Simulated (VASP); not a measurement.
Write the native input for VASP 6.6.1 that does the following.

```yaml
Task: single point
Functional: PBE
Potentials_or_basis: VASP PAW PBE potentials, release 64 (Li_sv, Br)
Cutoff: 520 eV
k_mesh: 6 × 6 × 6
Occupations: gaussian, width 0.02 eV
Spin: no spin polarisation
Dipole_correction: no
Further_INCAR_settings: ALGO = Normal; EDIFF = 1e-06; NBANDS = 12
```

The structure of LiBr lies in POSCAR:

```
LiBr
1.0
    2.0832675855      1.2027751013      3.4078161446
   -2.0832675855      1.2027751013      3.4078161446
    0.0000000000     -2.4055502025      3.4078161446
Li Br
1 1
Direct
   -0.0004903318     -0.0004903318     -0.0004903318
    0.2492469518      0.2492469518      0.2492469518
```

The cell was built by a generator and needn't be a form met in nature.

These files were run (other wordings do the same):

INCAR

```
PREC = Accurate
ENCUT = 520
EDIFF = 1E-6
ISMEAR = 0
SIGMA = 0.02
LREAL = False
LASPH = True
NELM = 60
ALGO = Normal
ISIF = 2
LWAVE = False
LCHARG = False
GGA = PE
NBANDS = 12
```

KPOINTS

```
Automatic mesh
0
Gamma
  6 6 6
```

Potentials or basis: VASP PAW PBE potentials, release 64 (Li_sv, Br).

The run is started by

```console
$ cat potpaw_PBE.64/Li_sv/POTCAR potpaw_PBE.64/Br/POTCAR > POTCAR
$ mpirun -np 1 vasp_std > vasp.out
```

It gave:

```json
{
  "Band gap on the k mesh": "4.93 eV, direct"
}
```

Wall time 20 s on 1 thread of Intel(R) Xeon(R) Platinum 8488C (Sapphire Rapids), with other jobs on the host, peak memory 0.17 GiB.
